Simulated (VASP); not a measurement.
**From an unnamed-code input to VASP: CsI (zincblende)**

Unnamed-code input

```yaml
crystal:
  lattice:
    - [0.0, 4.3710249417, 4.3710249417]
    - [4.3710249417, 0.0, 4.3710249417]
    - [4.3710249417, 4.3710249417, 0.0]
  atoms:
    - { symbol: Cs, position: [0.0, 0.0, 0.0] }
    - { symbol: I, position: [0.25, 0.25, 0.25] }
kpoints:
  mp_grid: { grid: [6, 6, 6] }
  band_path:
    path:
      - [0.0, 0.0, 0.0]
      - [0.5, 0.0, 0.5]
      - [0.5, 0.25, 0.75]
      - [0.375, 0.375, 0.75]
      - [0.5, 0.5, 0.5]
      - [0.625, 0.25, 0.625]
    npoints: 1
hamiltonian:
  xc: pbe
scf:
  occupations: { method: fixed }
  n_extra_bands: 8
magnetization:
  noncollinear: true
  spin_orbit: true
output:
  forces: true
  stress: true
  eigenvalues: true
```

Problem. Which VASP files do the same job?

Solution. 

INCAR

```
NSW = 0
ISIF = 2
LREAL = .FALSE.
LWAVE = .FALSE.
NBANDS = 27
ENCUT = 520
LCHARG = .FALSE.
ISMEAR = 0
MAGMOM = 0.0 0.0 0.0 0.0 0.0 0.0
EDIFF = 1E-7
PREC = Accurate
GGA_COMPAT = .FALSE.
NELM = 120
IBRION = -1
LSORBIT = .TRUE.
SIGMA = 0.01
LASPH = .TRUE.
GGA = PE
```

KPOINTS

```
KPOINTS created by Atomic Simulation Environment
0
Gamma
6 6 6
0 0 0
```

KPOINTS_OPT

```
special points
6
Reciprocal
0.0000000000 0.0000000000 0.0000000000 1
0.5000000000 0.0000000000 0.5000000000 1
0.5000000000 0.2500000000 0.7500000000 1
0.3750000000 0.3750000000 0.7500000000 1
0.5000000000 0.5000000000 0.5000000000 1
0.6250000000 0.2500000000 0.6250000000 1
```

POSCAR

```
Cs I
 1.0000000000000000
     0.0000000000000000    4.3710249417000000    4.3710249417000000
     4.3710249417000000    0.0000000000000000    4.3710249417000000
     4.3710249417000000    4.3710249417000000    0.0000000000000000
 Cs  I
   1   1
Cartesian
  0.0000000000000000  0.0000000000000000  0.0000000000000000
  2.1855124708500000  2.1855124708500000  2.1855124708500000
```

VASP ran with the recommended PBE PAW datasets (16 valence electrons in the cell). Other inputs would serve too.

```csv
,unnamed code,VASP
gap between bands v and c,3.46 eV,3.46 eV
least direct gap,3.57 eV,3.57 eV
```

The two codes use different PAW datasets and cutoffs. VASP's cell holds 16 valence electrons and the unnamed code's 26.

Time and hardware: the VASP run behind this (2 atoms in its input) took 6.9 min (wall time) on one MPI rank of Intel Xeon Platinum 8488C. Command: `mpirun -np 1 vasp_ncl`. The host was shared with other jobs.
